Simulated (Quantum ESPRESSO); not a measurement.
# AlN (F-43m): zone-centre phonons

Which modes does AlN (F-43m) have at the zone centre?

Program: Quantum ESPRESSO 7.5. Level of theory: DFT LDA, scalar-relativistic, plane waves, PseudoDojo norm-conserving pseudopotentials. Results are calculated unless marked as measured.

### 1. Set-up

It takes space group F-43m (No. 216, cubic). Conventional cell: a = 4.368 Å, b = 4.368 Å, c = 4.368 Å, α = 90.00°, β = 90.00°, γ = 90.00°. Nearest to Al lie 4 N at 1.89 Å. N has 4 Al at 1.89 Å nearest. Farther neighbours and most contacts between anions are not listed.

### 2. A first look

Before anything dear is run, a loose run with smearing shows whether this is a metal and how far the cell is from rest.

The input, probe.in:

```
&CONTROL
  calculation = 'scf'
  prefix      = 'x'
  outdir      = './tmp'
  pseudo_dir  = './pseudo'
  tprnfor     = .true.
  tstress     = .true.
  verbosity   = 'high'
/
&SYSTEM
  ibrav       = 0
  nat         = 2
  ntyp        = 2
  ecutwfc     = 92.0
  occupations = 'smearing'
  smearing    = 'gaussian'
  degauss     = 0.01
/
&ELECTRONS
  conv_thr         = 1.0d-07
  mixing_beta      = 0.7
  electron_maxstep = 100
/
ATOMIC_SPECIES
 Al     26.9815  Al.upf
 N      14.0070  N.upf
CELL_PARAMETERS angstrom
    -2.183993560    0.000000000    2.183993560
     0.000000000    2.183993560    2.183993560
    -2.183993560    2.183993560    0.000000000
ATOMIC_POSITIONS crystal
 Al     0.000000000   0.000000000   0.000000000
 N      0.750000000   0.750000000   0.750000000
K_POINTS automatic
 8 8 8 0 0 0
```

Command:

```sh
$ OMP_NUM_THREADS=1 mpirun -n 4 pw.x -nk 4 -in probe.in > probe.out
```

The program printed:

```text
[banners, grids, parts of the stress and lines that vanish by symmetry left out]
Program PWSCF v.7.5
     Message from routine setup:
     using ibrav=0 with symmetry is DISCOURAGED, use correct ibrav instead
[...]
kinetic-energy cutoff     =      92.0000  Ry
     charge density cutoff     =     368.0000  Ry
     scf convergence threshold =      1.0E-07
[...]
Exchange-correlation= SLA  PW   NOGX NOGC
                           (   1   4   0   0   0   0   0)
[...]
24 Sym. Ops. (no inversion) found
[...]
(     0          1          0      )
                  (     0          0          1      )
[...]
(  0.0000000  1.0000000  0.0000000 )
                  ( -0.0000000 -0.0000000  1.0000000 )
[...]
(     1          0         -1      )
                  (     0          0         -1      )
[...]
(  0.0000000  1.0000000  0.0000000 )
[...]
(    -1          0          1      )
                  (    -1          0          0      )
[...]
( -0.0000000 -0.0000000  1.0000000 )
                  (  0.0000000 -1.0000000 -0.0000000 )
[...]
number of k points=    29  Gaussian smearing, width (Ry)=  0.0100
[...]
End of self-consistent calculation
[...]
the Fermi energy is     9.0383 ev
!    total energy              =     -25.68365539 Ry
[...]
convergence has been achieved in   9 iterations
[...]
atom    1 type  1   force =     0.00000000   -0.00000000    0.00000000
     atom    2 type  2   force =    -0.00000000    0.00000000   -0.00000000
[...]
Total force =     0.000000     Total SCF correction =     0.000000
[...]
total   stress  (Ry/bohr**3)                   (kbar)     P=      -48.28
[...]
XML data file, charge density, pseudopotentials, collected wavefunctions

   JOB DONE.
```

The job ended after 2.4 s (4 MPI ranks of Arm Neoverse V2, shared host; 9.4 s of CPU time).

This step gave:

- volume per atom: 10.42 Å³
- pressure: -4.828 GPa
- gap on the k-mesh: 3.258 eV

A gap of 3.3 eV opens on this mesh, so the crystal is taken as an insulator; the start stands at -4.8 GPa.

### 3. Relaxation

The relaxation runs at a cutoff a fifth above that of the response, since stress converges more slowly with the basis than frequencies do. Forces and stress are brought to rest with tight thresholds.

The input, relax.in:

```
&CONTROL
  calculation   = 'vc-relax'
  prefix        = 'x'
  outdir        = './tmp'
  pseudo_dir    = './pseudo'
  tprnfor       = .true.
  tstress       = .true.
  forc_conv_thr = 2.0d-05
  etot_conv_thr = 1.0d-07
  nstep         = 40
/
&SYSTEM
  ibrav       = 0
  nat         = 2
  ntyp        = 2
  ecutwfc     = 110
  occupations = 'fixed'
  nbnd        = 6
/
&ELECTRONS
  conv_thr         = 1.0d-11
  mixing_beta      = 0.7
  electron_maxstep = 100
/
&IONS
/
&CELL
  press_conv_thr = 0.2
/
ATOMIC_SPECIES
 Al     26.9815  Al.upf
 N      14.0070  N.upf
CELL_PARAMETERS angstrom
    -2.183993560    0.000000000    2.183993560
     0.000000000    2.183993560    2.183993560
    -2.183993560    2.183993560    0.000000000
ATOMIC_POSITIONS crystal
 Al     0.000000000   0.000000000   0.000000000
 N      0.750000000   0.750000000   0.750000000
K_POINTS automatic
 10 10 10 0 0 0
```

Command:

```sh
$ OMP_NUM_THREADS=1 mpirun -n 4 pw.x -nk 4 -in relax.in > relax.out
```

The program printed:

```text
[banners, grids, parts of the stress and lines that vanish by symmetry left out]
[banner, memory and clock lines left out]
Program PWSCF v.7.5

[...]
kinetic-energy cutoff     =     110.0000  Ry
     charge density cutoff     =     440.0000  Ry
     scf convergence threshold =      1.0E-11
[...]
energy convergence thresh.=      1.0E-07
     force convergence thresh. =      2.0E-05
     press convergence thresh. =      2.0E-01
     Exchange-correlation= SLA  PW   NOGX NOGC
                           (   1   4   0   0   0   0   0)
[...]
24 Sym. Ops. (no inversion) found
[...]
number of k points=    47
[...]
End of self-consistent calculation
[...]
highest occupied, lowest unoccupied level (ev):     6.6466    9.9052
!    total energy              =     -25.68371693 Ry
[...]
convergence has been achieved in  13 iterations
[...]
atom    1 type  1   force =     0.00000000    0.00000000    0.00000000
     atom    2 type  2   force =    -0.00000000    0.00000000   -0.00000000
     Total force =     0.000000     Total SCF correction =     0.000000
[...]
total   stress  (Ry/bohr**3)                   (kbar)     P=      -48.38
[...]
number of bfgs steps    =   0
[...]
CELL_PARAMETERS (angstrom)
[...]
ATOMIC_POSITIONS (crystal)
Al               0.0000000000        0.0000000000        0.0000000000
N                0.7500000000        0.7500000000        0.7500000000
[...]
New effective cutoffs (rho, wfc):  445.34  111.83
[...]
End of self-consistent calculation
[...]
highest occupied, lowest unoccupied level (ev):     6.9046   10.1756
!    total energy              =     -25.68427857 Ry
[...]
convergence has been achieved in   9 iterations
[...]
atom    1 type  1   force =    -0.00000000   -0.00000000   -0.00000000
     atom    2 type  2   force =     0.00000000    0.00000000    0.00000000
     Total force =     0.000000     Total SCF correction =     0.000000
[...]
total   stress  (Ry/bohr**3)                   (kbar)     P=        1.35
[...]
number of bfgs steps    =   1
[...]
CELL_PARAMETERS (angstrom)
[...]
ATOMIC_POSITIONS (crystal)
Al              -0.0000000000       -0.0000000000        0.0000000000
N                0.7500000000        0.7500000000        0.7500000000
[...]
New effective cutoffs (rho, wfc):  445.14  111.78
[...]
End of self-consistent calculation
[...]
highest occupied, lowest unoccupied level (ev):     6.8976   10.1682
!    total energy              =     -25.68427898 Ry
[...]
convergence has been achieved in   9 iterations
[...]
atom    1 type  1   force =    -0.00000000    0.00000000   -0.00000000
     atom    2 type  2   force =     0.00000000   -0.00000000    0.00000000
     Total force =     0.000000     Total SCF correction =     0.000000
[...]
total   stress  (Ry/bohr**3)                   (kbar)     P=       -0.05
[...]
number of bfgs steps    =   2
[...]
small trust_radius: resetting bfgs history
[...]
CELL_PARAMETERS (angstrom)
[...]
ATOMIC_POSITIONS (crystal)
Al              -0.0000000000       -0.0000000000        0.0000000000
N                0.7500000000        0.7500000000        0.7500000000
[...]
New effective cutoffs (rho, wfc):  445.15  111.78
[...]
End of self-consistent calculation
[...]
highest occupied, lowest unoccupied level (ev):     6.8978   10.1685
!    total energy              =     -25.68427898 Ry
[...]
convergence has been achieved in   6 iterations
[...]
atom    1 type  1   force =    -0.00000000    0.00000000   -0.00000000
     atom    2 type  2   force =     0.00000000   -0.00000000    0.00000000
     Total force =     0.000000     Total SCF correction =     0.000000
[...]
total   stress  (Ry/bohr**3)                   (kbar)     P=        0.00
[...]
bfgs converged in   4 scf cycles and   3 bfgs steps
[...]
End of BFGS Geometry Optimization
     Final enthalpy           =     -25.6842789783 Ry
     File ./tmp/x.bfgs deleted, as requested
[...]
CELL_PARAMETERS (angstrom)
[...]
ATOMIC_POSITIONS (crystal)
Al              -0.0000000000       -0.0000000000        0.0000000000
N                0.7500000000        0.7500000000        0.7500000000
[...]
Final scf calculation at the relaxed structure.
[...]
kinetic-energy cutoff     =     110.0000  Ry
     charge density cutoff     =     440.0000  Ry
     scf convergence threshold =      1.0E-13
[...]
press convergence thresh. =      2.0E-01
     Exchange-correlation= SLA  PW   NOGX NOGC
                           (   1   4   0   0   0   0   0)
[...]
24 Sym. Ops. (no inversion) found
[...]
number of k points=    47
[...]
c_bands:  1 eigenvalues not converged
     c_bands:  1 eigenvalues not converged
[...]
End of self-consistent calculation
[...]
highest occupied, lowest unoccupied level (ev):     6.8978   10.1685
!    total energy              =     -25.68427363 Ry
[...]
convergence has been achieved in  22 iterations
[...]
atom    1 type  1   force =    -0.00000000   -0.00000000   -0.00000000
     atom    2 type  2   force =    -0.00000000   -0.00000000   -0.00000000
     Total force =     0.000000     Total SCF correction =     0.000000
[...]
total   stress  (Ry/bohr**3)                   (kbar)     P=       -0.00
[...]
XML data file, charge density, pseudopotentials, collected wavefunctions
```

The job ended after 17 s (4 MPI ranks; 69 s of CPU time).

Step by step:

```
step  energy less that of the first step (eV)  largest force (eV/Å)  pressure (GPa)  volume (Å³)
   1                                   0.0000                0.0000           -4.84        20.83
   2                                  -0.0076                0.0000            0.14        20.32
   3                                  -0.0076                0.0000           -0.01        20.34
   4                                  -0.0076                0.0000            0.00        20.34
   5                                  -0.0076                0.0000            0.00        20.34
```

```
conventional cell, symmetrised  before  after  change
                         a (Å)   4.368  4.333  -0.8 %
                         b (Å)   4.368  4.333  -0.8 %
                         c (Å)   4.368  4.333  -0.8 %
              volume (Å³/atom)   10.42  10.17  -2.4 %
```

The relaxed structure:

```
Al N
1.0
    -2.16650    0.00000    2.16650
     0.00000    2.16650    2.16650
    -2.16650    2.16650    0.00000
Al N
1 1
Direct
  0.00000 0.00000 0.00000
  0.75000 0.75000 0.75000
```

The last row of the table of steps is pw.x's closing run on a basis chosen anew for the final cell, so its energy can jump.

Read from the output:

| Property | Result |
| --- | --- |
| volume per atom | 10.17 Å³ |
| pressure | 0 GPa |
| gap on the k-mesh | 3.271 eV |

The volume changes by -2.4 % from the cell with which this run began.

### 4. Self-consistent run for the response

The response is built on this ground state, so it is converged far tighter than an energy would need. With a gap, occupations are fixed, which also allows the response to an electric field.

The input, scf.in:

```
&CONTROL
  calculation = 'scf'
  prefix      = 'x'
  outdir      = './tmp'
  pseudo_dir  = './pseudo'
  tprnfor     = .true.
  tstress     = .true.
/
&SYSTEM
  ibrav       = 0
  nat         = 2
  ntyp        = 2
  ecutwfc     = 92.0
  occupations = 'fixed'
  nbnd        = 6
/
&ELECTRONS
  conv_thr         = 1.0d-12
  mixing_beta      = 0.7
  electron_maxstep = 100
/
ATOMIC_SPECIES
 Al     26.9815  Al.upf
 N      14.0070  N.upf
CELL_PARAMETERS angstrom
    -2.166498641    0.000000000    2.166498641
     0.000000000    2.166498641    2.166498641
    -2.166498641    2.166498641    0.000000000
ATOMIC_POSITIONS crystal
 Al     0.000000000   0.000000000   0.000000000
 N      0.750000000   0.750000000   0.750000000
K_POINTS automatic
 12 12 12 0 0 0
```

Command:

```sh
$ OMP_NUM_THREADS=1 mpirun -n 4 pw.x -nk 4 -in scf.in > scf.out
```

The program printed:

```text
[banners, grids, parts of the stress and lines that vanish by symmetry left out]
[banner, memory and clock lines left out]
Program PWSCF v.7.5

[...]
kinetic-energy cutoff     =      92.0000  Ry
     charge density cutoff     =     368.0000  Ry
     scf convergence threshold =      1.0E-12
[...]
Exchange-correlation= SLA  PW   NOGX NOGC
                           (   1   4   0   0   0   0   0)
[...]
24 Sym. Ops. (no inversion) found
[...]
number of k points=    72
[...]
End of self-consistent calculation
[...]
highest occupied, lowest unoccupied level (ev):     6.8978   10.1686
!    total energy              =     -25.68422036 Ry
[...]
convergence has been achieved in  16 iterations
[...]
atom    1 type  1   force =     0.00000000   -0.00000000    0.00000000
     atom    2 type  2   force =     0.00000000   -0.00000000    0.00000000
     Total force =     0.000000     Total SCF correction =     0.000000
[...]
total   stress  (Ry/bohr**3)                   (kbar)     P=        0.17
[...]
XML data file, charge density, pseudopotentials, collected wavefunctions
```

It took 6 s on 4 MPI ranks.

This step gave:

* pressure: 0.017 GPa

The cell stands at 0.017 GPa, close enough for phonons.

(Continued in part 2 of 4.)

[Host names and launcher messages were left out of these logs when they were recorded.]

[Logs are printed without paths, hosts, clocks, repeated set-up lines and the standing remarks that a program may print on its own settings, such as how far it seeks lower states.]

[Hosts, paths, dates, database ids (printed as entryN), source tags and the programs' standing remarks are cut or masked in the printed files.]
